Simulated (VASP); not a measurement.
# ZnSe: G0W0 on PBE, by k mesh and long-wave term of the screening

ZnSe, F-43m (no. 216), 2 atoms in the cell. PBE, GW; PAW potentials Se_GW, Zn_GW (PBE set).

| k mesh | Long-wave term of the screening | Quasiparticle gap on the mesh (eV) | Gap of the starting point on the mesh (eV) | Quasiparticle gap at the zone centre (eV) | Starting gap at the zone centre (eV) | Correction of the gap between the band edges on the mesh (eV) |
|---|---|---|---|---|---|---|
| 3 × 3 × 3 | perturbation theory (k.p) | 2.36 | 1.24 | 2.36 | 1.24 | 1.12 |
| 3 × 3 × 3 | finite differences along k (LPEAD) | ? | ? | ? | ? | ? |
| 4 × 4 × 4 | perturbation theory (k.p) | 2.43 | 1.27 | 2.43 | 1.27 | 1.17 |
| 4 × 4 × 4 | finite differences along k (LPEAD) | 2.62 | 1.27 | 2.62 | 1.27 | 1.35 |
| 6 × 6 × 6 | perturbation theory (k.p) | 2.49 | 1.28 | 2.49 | 1.28 | 1.21 |
| 6 × 6 × 6 | finite differences along k (LPEAD) | 2.54 | 1.28 | 2.54 | 1.28 | 1.26 |

What would be expected in the open row?

Answer: Quasiparticle gap on the mesh (eV): 2.74, Gap of the starting point on the mesh (eV): 1.24, Quasiparticle gap at the zone centre (eV): 2.74, Starting gap at the zone centre (eV): 1.24, Correction of the gap between the band edges on the mesh (eV): 1.50.

Limits: rows 1, 2: the gaps are those between levels on the mesh, so a band edge that lies off it isn't seen; an odd mesh misses the points of the zone boundary, where band edges often lie; rows 3, 4, 5, 6: the gaps are those between levels on the mesh, so a band edge that lies off it isn't seen.

## Input of the first row

INCAR.step1:
```
ALGO = Normal
EDIFF = 1E-8
ENCUT = 400
GGA = PE
ISMEAR = 0
KPAR = 4
LASPH = T
LCHARG = F
LREAL = F
LWAVE = T
NELM = 150
PREC = Accurate
SIGMA = 0.05
```

INCAR.step2, as INCAR.step1 but for:
```
- ALGO = Normal
- NELM = 150
+ ALGO = Exact
+ ISTART = 1
+ LOPTICS = T
+ NBANDS = 128
+ NELM = 1
```

INCAR.step3:
```
ALGO = EVGW0
ENCUT = 400
ENCUTGW = 130
GGA = PE
ISMEAR = 0
ISTART = 1
KPAR = 4
LASPH = T
LCHARG = F
LREAL = F
LWAVE = F
NBANDS = 128
NBANDSGW = 13
NELMGW = 1
NOMEGA = 50
OMEGAMAX = 20
PREC = Accurate
PRECFOCK = Fast
SIGMA = 0.05
```

KPOINTS:
```
k-points
0
Gamma
  3 3 3
```

POSCAR:
```
ZnSe
1.0
    0.0000000000      2.8338000000      2.8338000000
    2.8338000000      0.0000000000      2.8338000000
    2.8338000000      2.8338000000      0.0000000000
Se Zn
1 1
Direct
    0.7500000000      0.7500000000      0.7500000000
    0.0000000000      0.0000000000      0.0000000000
```

Commands (each step's output is kept before the next begins):
```
cat potpaw_PBE.64/Se_GW/POTCAR potpaw_PBE.64/Zn_GW/POTCAR > POTCAR
cp INCAR.step1 INCAR
mpirun -np 4 vasp_std > vasp.out
cp INCAR.step2 INCAR
mpirun -np 4 vasp_std > vasp.out
cp INCAR.step3 INCAR
mpirun -np 4 vasp_std > vasp.out
```

Changes of the last row against the first:
```
(step 2)
+ LPEAD = True
(KPOINTS)
-  3 3 3
+  6 6 6
```

VASP 6.6.1 took 17 s on 4 cores (Intel Xeon Platinum 8259CL @ 2.50GHz (Skylake/Cascade Lake)), a shared host.
